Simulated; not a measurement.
**A Sr vacancy and an O vacancy, 5.06 Å apart on the ideal sites in cubic perovskite SrZrO3, 38 atoms, charge 0**

All numbers come from an electronic-structure code (PAW, plane waves, no spin–orbit coupling) at the single k point (¼, ¼, ¼) without its symmetry partners. The atoms were relaxed with PBEsol in a fixed cell; other functionals are single points on those atoms unless said otherwise. The valence top and gap of the host come from its small cell on a dense mesh, with the band extrema sought between the mesh points, lined up by the mean potential, PBEsol gap 3.31 eV, r²SCAN gap 3.94 eV.

Relaxed structure:

```yaml
crystal:
  lattice:
    - [8.26000, 0.00000, 0.00000]
    - [0.00000, 8.26000, 0.00000]
    - [0.00000, 0.00000, 8.26000]
  atoms:
    - { symbol: Sr, position: [0.00108, 0.00098, 0.99833] }
    - { symbol: Sr, position: [0.98925, 0.98790, 0.50135] }
    - { symbol: Sr, position: [0.99817, 0.51122, 0.99379] }
    - { symbol: Sr, position: [0.97309, 0.51575, 0.47347] }
    - { symbol: Sr, position: [0.51231, 0.99750, 0.00754] }
    - { symbol: Sr, position: [0.51813, 0.96985, 0.52690] }
    - { symbol: Sr, position: [0.51176, 0.51104, 0.00188] }
    - { symbol: Zr, position: [0.24943, 0.25533, 0.26457] }
    - { symbol: Zr, position: [0.25525, 0.24951, 0.73499] }
    - { symbol: Zr, position: [0.24823, 0.75669, 0.24822] }
    - { symbol: Zr, position: [0.25145, 0.74555, 0.75608] }
    - { symbol: Zr, position: [0.74733, 0.25024, 0.24449] }
    - { symbol: Zr, position: [0.75624, 0.24746, 0.75195] }
    - { symbol: Zr, position: [0.74262, 0.75238, 0.25036] }
    - { symbol: Zr, position: [0.75306, 0.74077, 0.75056] }
    - { symbol: O, position: [0.22210, 0.22962, 0.49981] }
    - { symbol: O, position: [0.19824, 0.74916, 0.99999] }
    - { symbol: O, position: [0.26866, 0.79230, 0.50117] }
    - { symbol: O, position: [0.74778, 0.19831, 0.99955] }
    - { symbol: O, position: [0.79497, 0.26843, 0.49904] }
    - { symbol: O, position: [0.78293, 0.78359, 0.00065] }
    - { symbol: O, position: [0.73031, 0.73067, 0.50069] }
    - { symbol: O, position: [0.00458, 0.23301, 0.21072] }
    - { symbol: O, position: [0.01378, 0.26416, 0.79664] }
    - { symbol: O, position: [0.99493, 0.77711, 0.28463] }
    - { symbol: O, position: [0.00360, 0.71197, 0.71178] }
    - { symbol: O, position: [0.48809, 0.27337, 0.19746] }
    - { symbol: O, position: [0.50234, 0.20954, 0.75645] }
    - { symbol: O, position: [0.49491, 0.74298, 0.20001] }
    - { symbol: O, position: [0.50206, 0.77596, 0.78265] }
    - { symbol: O, position: [0.26329, 0.01311, 0.20504] }
    - { symbol: O, position: [0.23203, 0.00479, 0.78586] }
    - { symbol: O, position: [0.21161, 0.50171, 0.23895] }
    - { symbol: O, position: [0.27568, 0.48824, 0.80248] }
    - { symbol: O, position: [0.71341, 0.00337, 0.28874] }
    - { symbol: O, position: [0.77928, 0.99414, 0.71701] }
    - { symbol: O, position: [0.77473, 0.50161, 0.21797] }
    - { symbol: O, position: [0.74273, 0.49428, 0.80180] }
```

Chemical potentials μ are those of reference phases of the elements at zero temperature by the same functional (the usual solids, diamond for C, grey Sn, and the molecules H2, N2, O2, F2, Cl2, Br2 and S8).

| functional | E(defect) − E(host) − Σ nμ + q·E_VBM (eV) | monopole (eV) | alignment (eV) | formation energy at E_F = VBM (eV) | moment (μB) | wall time, shared host |
| --- | --- | --- | --- | --- | --- | --- |
| PBEsol | 7.19 | 0.00 | 0.00 | 7.19 | 0 (no spin) | 9.9 s on NVIDIA GB300 (relaxation) |

(1) Estimate the formation energy and moment that r²SCAN gives on these atoms.

r²SCAN one-electron levels near the gap (the ten most localised at most), from the host's valence top:

```tsv
level (eV)	spin	filling	atoms sharing it	element of the atom with most weight
3.25	both	0.00	10.3	Zr
4.02	both	0.00	18.4	spread
4.18	both	0.00	16.8	spread
```

All elements are taken at their own reference at once; growth conditions shift these energies, within the limits that competing phases set.

The ideal cubic host may itself distort, and that gain is in these energies.

One k point and a cell of this size can leave errors of several tenths of an eV in such numbers.

## Answers

(1) 7.86 eV at E_F = VBM, moment 0 (no spin).
